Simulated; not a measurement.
**Eigenvalues along a path: Cs$_{2}$O**

```yaml
crystal:
  lattice:
    - [1.44926, 0.83673, 5.61986]
    - [-1.44926, 0.83673, 5.61986]
    - [0.00000, -1.67346, 5.61986]
  atoms:
    - { symbol: Cs, position: [0.23912, 0.23912, 0.23912] }
    - { symbol: Cs, position: [0.76088, 0.76088, 0.76088] }
    - { symbol: O, position: [0.00000, 0.00000, 0.00000] }
```

The base volume is that of a database entry, with shape and atoms relaxed on PAW files at held volume, so it needn't be at zero pressure; the structure needn't be the stable phase, at rest or compressed.

All numbers are PBE results (scalar-relativistic) from the program, with a Γ-centred 8×8×8 k mesh, Fermi–Dirac smearing of 0.03 eV, no spin polarisation. Methods: PAW: frozen-core files, cutoff 420 eV.

This run: volume at 0.4 of the series' base cell.

Spin–orbit coupling is left out, which matters for the heavy atoms. The structure type is held throughout; the real material can change phase at far lower pressure.

Path points, in fractions of the reciprocal vectors: Γ (0.000, 0.000, 0.000), T (0.500, 0.500, 0.500), H2 (0.819, 0.181, 0.500), H0 (0.500, -0.181, 0.181), L (0.500, 0.000, 0.000), S0 (0.341, -0.341, 0.000), S2 (0.659, 0.000, 0.341), F (0.500, 0.000, 0.500). The distance column jumps between branches of the path. Levels in eV from the Fermi level; bands 1 to 14, counted from the lowest band of the run. The gap is zero, the pressure 139.1 GPa.

```
# k(1/Å) point b1 b2 b3 b4 b5 b6 b7 b8 b9 b10 b11 b12 b13 b14
0.000 Γ -26.07 -23.56 -19.17 -9.51 -7.92 -4.69 -4.69 -4.52 -4.52 -1.61 -1.61 0.29 4.00 4.20
0.093 - -26.04 -23.63 -19.06 -9.90 -7.54 -4.77 -4.77 -4.43 -4.43 -1.62 -1.62 0.20 3.83 4.45
0.186 - -25.97 -23.84 -18.77 -10.65 -6.86 -4.89 -4.89 -4.28 -4.28 -1.66 -1.66 -0.02 3.64 4.83
0.280 - -25.84 -24.12 -18.35 -11.42 -6.18 -4.98 -4.98 -4.13 -4.13 -1.71 -1.71 -0.33 3.48 5.15
0.373 - -25.68 -24.42 -17.91 -12.12 -5.60 -5.06 -5.06 -4.01 -4.01 -1.77 -1.77 -0.64 3.36 5.29
0.466 - -25.51 -24.69 -17.56 -12.62 -5.19 -5.10 -5.10 -3.92 -3.92 -1.81 -1.81 -0.88 3.28 5.32
0.559 T -25.41 -24.82 -17.41 -12.81 -5.12 -5.12 -5.05 -3.89 -3.89 -1.82 -1.82 -0.97 3.25 5.33
0.789 - -25.23 -24.66 -17.38 -12.64 -6.35 -5.79 -5.28 -4.78 -4.17 -1.86 -1.55 -0.88 3.60 4.83
1.019 - -24.71 -24.16 -17.33 -12.14 -8.16 -7.87 -6.63 -6.03 -5.02 -2.15 -0.83 -0.76 3.45 4.47
1.250 - -23.89 -23.37 -17.43 -11.43 -10.05 -9.81 -8.07 -7.65 -6.24 -2.67 -0.72 -0.18 3.53 4.42
1.480 - -22.86 -22.37 -17.86 -12.17 -10.99 -10.21 -9.40 -9.03 -7.62 -3.32 -0.74 -0.17 3.97 4.19
1.710 - -21.82 -21.40 -18.50 -13.30 -11.73 -11.07 -9.64 -9.30 -8.48 -3.77 -0.99 -0.75 3.48 5.30
1.940 H2 -21.15 -21.01 -18.80 -13.37 -12.47 -11.91 -10.68 -8.85 -8.02 -3.52 -1.52 -1.39 3.14 6.52
2.329 H0 -21.15 -21.01 -18.80 -13.37 -12.47 -11.91 -10.68 -8.85 -8.02 -3.52 -1.52 -1.39 3.14 6.52
2.460 - -21.18 -21.02 -18.71 -13.14 -12.85 -11.64 -11.25 -8.85 -7.52 -3.08 -1.88 -1.58 3.04 7.06
2.591 - -21.45 -21.04 -18.60 -13.69 -12.00 -11.76 -11.07 -8.94 -7.05 -2.76 -2.08 -1.51 3.07 5.96
2.722 - -21.72 -21.13 -18.54 -14.12 -12.15 -10.98 -10.29 -8.99 -6.74 -2.85 -2.07 -1.07 3.28 4.16
2.853 - -21.94 -21.24 -18.52 -14.43 -12.43 -10.13 -9.38 -8.76 -6.71 -3.20 -1.81 -0.62 2.58 3.74
2.984 - -22.08 -21.32 -18.52 -14.62 -12.61 -9.84 -8.48 -8.03 -6.98 -3.67 -1.43 -0.34 1.51 2.79
3.116 L -22.13 -21.34 -18.53 -14.69 -12.66 -9.81 -7.89 -7.59 -7.35 -3.95 -1.23 -0.26 1.14 2.36
3.326 - -22.78 -21.37 -18.37 -14.16 -12.57 -9.39 -7.82 -7.47 -7.19 -3.77 -1.21 -0.44 1.11 2.44
3.537 - -23.82 -21.85 -18.23 -12.85 -11.91 -8.54 -7.57 -7.10 -6.75 -3.23 -1.16 -0.94 1.38 2.69
3.748 - -24.76 -22.51 -18.44 -11.32 -10.49 -7.72 -7.07 -6.50 -6.11 -2.51 -1.18 -1.14 2.07 3.16
3.959 - -25.48 -23.07 -18.79 -10.28 -8.60 -7.12 -6.10 -5.76 -5.37 -2.14 -1.23 -0.55 3.14 3.89
4.170 - -25.92 -23.43 -19.07 -9.71 -7.90 -5.73 -5.04 -4.97 -4.75 -1.81 -1.46 0.14 4.18 4.48
4.381 Γ -26.07 -23.56 -19.17 -9.51 -7.92 -4.69 -4.69 -4.52 -4.52 -1.61 -1.61 0.29 4.00 4.20
4.627 - -25.86 -23.37 -19.05 -9.73 -7.97 -5.96 -5.26 -5.18 -4.80 -1.78 -1.51 0.08 4.29 4.48
4.873 - -25.26 -22.84 -18.72 -10.47 -9.20 -7.22 -7.11 -5.91 -5.55 -1.92 -1.77 -0.69 3.79 3.90
5.120 - -24.30 -22.06 -18.33 -11.49 -11.33 -9.36 -8.04 -6.47 -5.94 -2.68 -2.14 -1.19 3.73 4.29
5.366 - -23.07 -21.27 -18.19 -12.87 -12.16 -11.16 -9.59 -7.11 -6.44 -2.99 -2.24 -1.55 3.38 5.44
5.612 - -21.81 -20.89 -18.49 -13.25 -12.61 -11.81 -11.05 -7.75 -7.58 -2.63 -2.32 -1.65 2.84 6.82
5.858 S0 -21.12 -21.01 -18.79 -13.10 -12.99 -11.45 -11.12 -8.74 -7.97 -2.92 -2.63 -0.91 3.10 6.59
6.235 S2 -21.12 -21.01 -18.79 -13.10 -12.99 -11.45 -11.12 -8.74 -7.97 -2.92 -2.63 -0.91 3.10 6.59
6.350 - -21.34 -20.95 -18.81 -13.28 -13.09 -10.73 -10.72 -9.19 -7.83 -3.13 -2.77 -0.58 3.25 5.65
6.465 - -21.56 -21.01 -18.79 -13.62 -12.98 -10.26 -9.84 -9.45 -7.57 -3.32 -2.83 -0.38 3.11 4.49
6.580 - -21.76 -21.13 -18.79 -13.91 -12.86 -9.93 -9.70 -8.53 -7.26 -3.49 -2.77 -0.42 2.38 3.49
6.695 - -21.92 -21.24 -18.80 -14.13 -12.77 -10.14 -9.10 -7.40 -7.00 -3.62 -2.58 -0.73 1.25 2.83
6.810 - -22.01 -21.32 -18.81 -14.27 -12.72 -10.28 -8.58 -6.83 -6.45 -3.71 -2.32 -1.19 0.31 2.37
6.925 F -22.05 -21.34 -18.82 -14.31 -12.71 -10.32 -8.38 -6.78 -6.03 -3.75 -2.19 -1.44 -0.08 2.19
```

Run time: the run behind this (3 atoms in its input) took 5.3 s (wall time) on one thread of Intel Xeon Platinum 8259CL (Skylake/Cascade Lake), with a peak memory of 0.37 GiB. Command: `dft run input.yaml --threads 1 --pin off --max-ram 3072MiB --backend cpu --events-out ev --progress --plain --runs-dir out`. The host was shared, and the program was a development build.
